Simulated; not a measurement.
# Settings compared: Zn

The input file (plane waves):

```yaml
crystal:
  lattice:
    - [1.261705, 2.185336, 0.0]
    - [-1.261705, 2.185336, 0.0]
    - [0.0, 0.0, 4.758838]
  atoms:
    - { symbol: Zn, position: [0.33333, 0.33334, 0.25] }
    - { symbol: Zn, position: [0.66666, 0.66667, 0.75] }
  symmetry: { tolerance: 0.0003 }
kpoints:
  mp_grid: { grid: [8, 8, 4], shift: [0, 0, 0] }
magnetization:
  spin_polarized: false
scf:
  occupations: { method: fermi_dirac }
hamiltonian:
  pseudopotentials: { kind: paw }
  xc: r2scan
basis:
  ecutwfc: 500
output:
  forces: true
  stress: true
  eigenvalues: true
  write_density: true
  write_potential: true
  elf: true
  volumetric_format: npy
```

Run with:

```bash
dft run input.yaml --threads 1 --pin off --max-ram 2560MiB --backend cpu --events-out ev --progress --plain --runs-dir out
```

Origin of the cell: a known structure type with other elements, at an estimated volume, so it need not be a known compound.

The smearing width isn't typed, so it takes its default of 0.1 eV.

Output of this run (shortened):

```
Warning: the atoms were moved onto the symmetric positions of the space group found under crystal.symmetry.tolerance 3.0e-4 (fractional; no operation is sought that the atoms, as they stand i […]
Pseudopotentials: kind: paw
Pseudopotential: Zn, paw, valence charge 12, recommended cutoff 500 eV (meta_gga), Zn.paw
Functional definition: r2SCAN
  exchange = r2scan_x(k0 = k0, k1 = k1, a1 = a1)
  correlation = r2scan_c
Crystal: 2 atoms, lattice volume = 26.243 Å³
Basis set: ecut = 500 eV, 659 PW (Γ), exchange–correlation on 80×80×144 points (64 copies of the dense FFT grid, shifted against one another)
Bands: 16, of which v1, the nominal top of the filled ones, is band 12 counted from 1 (11 counted from 0)
Symmetry: 24 space group operations
Space group: P63/mmc (ITA 194), of the structure as read, at distance tolerance 8.9e-4 Å
[… 4 lines left out …]
Initial density: superposition of atomic densities (neutral atoms: chi_scale 0, normalization atom), corrected by the library's trained network
Functional: x = r2scan, c = r2scan; τ floored in thin density (d = 2e-4 eV/Å³)
SCF iter   1: F=—  HF=-6651.225073 eV  Δρ=2.29e-2  dr2=6.76e-2  dr2_τ=3.60e-3
SCF iter   2: F=—  HF=-6651.219908 eV  Δρ=1.85e-3  dr2=8.09e-4  dr2_τ=3.06e-4
SCF iter   3: F=—  HF=-6651.217405 eV  Δρ=2.83e-3  dr2=1.22e-3  dr2_τ=2.84e-6
SCF iter   4: F=—  HF=-6651.217003 eV  Δρ=1.82e-4  dr2=3.79e-6  dr2_τ=1.99e-7
SCF iter   5: F=—  HF=-6651.217013 eV  Δρ=6.32e-5  dr2=6.82e-7  dr2_τ=3.58e-9
SCF iter   6: F=—  HF=-6651.217014 eV  Δρ=2.77e-5  dr2=1.21e-7  dr2_τ=3.30e-10
SCF iter   7: F=-6651.217014 eV  HF=-6651.217014 eV  Δρ=3.12e-6  dr2=1.57e-9  dr2_τ=2.57e-12
SCF 1 converged in 7 iterations: F = -6651.217014 eV  dr2 = 1.57e-9
SCF converged after 7 iterations
Free energy (F): -6651.217014 eV
Harris-Foulkes:  -6651.217014 eV  (|F-HF|=9.04e-10)
Internal energy: -6651.198780 eV  (E = F + TS)
E sigma→0 (E₀):  -6651.207897 eV
Entropy (-TS):   -0.018234 eV (-9.117 meV/atom)
Fermi energy:    13.095823 eV
--- Per-component energies (eV) ---
  E_band       = 134.186584
  E_kinetic    = 264.099739
  E_local      = -2890.921325  (includes V_loc(G=0)·N_el)
  E_nonlocal   = 1225.095307
  E_hartree    = 1222.359158
  E_xc         = -251.561347
  E_vxc        = -112.962206  (∫ρ·V_xc dr)
  E_paw        = -3689.340366  (= ΣΔE_a)
  E_vpaw       = -802.428207  (= ΣTr[D̂ρ^β])
  E_aug_tail   = -0.000116  (compensation charges beyond the density's cutoff)
  E_vtau       = 6.587594  (kinetic-family band-sum trace: ∫τ·v_τ [+ j·A + Jᵃ·Aᵃ] dr)
  E_ewald      = -2530.564593
  E_core_change = -0.365237  (= ΣΔE_core)
  E_smearing   = -0.018234  (= −TS)
  Σ components = -6651.217014   (vs F -6651.217014, Δ=0.00e0)
--- Forces (eV/Å), atoms counted from 1 ---
  atom   1  Zn     0.000000    -0.000000     0.000000
  atom   2  Zn     0.000000     0.000000     0.000000
  max |Σ_I F_I| component: 0.00e0 eV/Å
--- Stress (GPa, compression-positive) ---
       16.042209       0.000000       0.000000
       -0.000000      16.042209       0.000000
        0.000000       0.000000       3.258214
  P = ⅓ Tr σ = 11.7809 GPa (117.809 kbar)
```

The same input was run again with these changes:

1. `scf.n_extra_bands` default → 8
2. `scf.algorithm` default → density_mixing
3. `basis.ecutrho_ratio` default → 6; `basis.xc_grid` default → 2; `scf.lower_state_search` default → light
4. `magnetization` { spin_polarized: false } → { spin_polarized: true, initial_magnetization: 7 }; `scf.max_iter` default → 50; typed moments: none

```csv
run,end,SCF iterations,P (GPa),max force component (eV/Å),moment (μB),ΔE(σ→0) (meV/atom)
base,converged,7,11.78,0.000,–,0
1,converged,7,11.78,0.000,–,0.00
2,converged,7,11.78,0.000,–,0.00
3,converged,7,11.78,0.000,–,0.17
4,converged,17,11.78,0.000,0.00,0.00
```

Energies are compared only where functional, datasets, charge and starting cell are the same.

Caveats of the base run: the k mesh is coarse if the cell is a metal.

Run 4: a starting moment was lost.

The base run ran for 2.1 s on 1 thread of Intel(R) Xeon(R) 6975P-C (Granite Rapids), with other jobs on the host, peak memory 0.4 GiB, from the program's own first density.
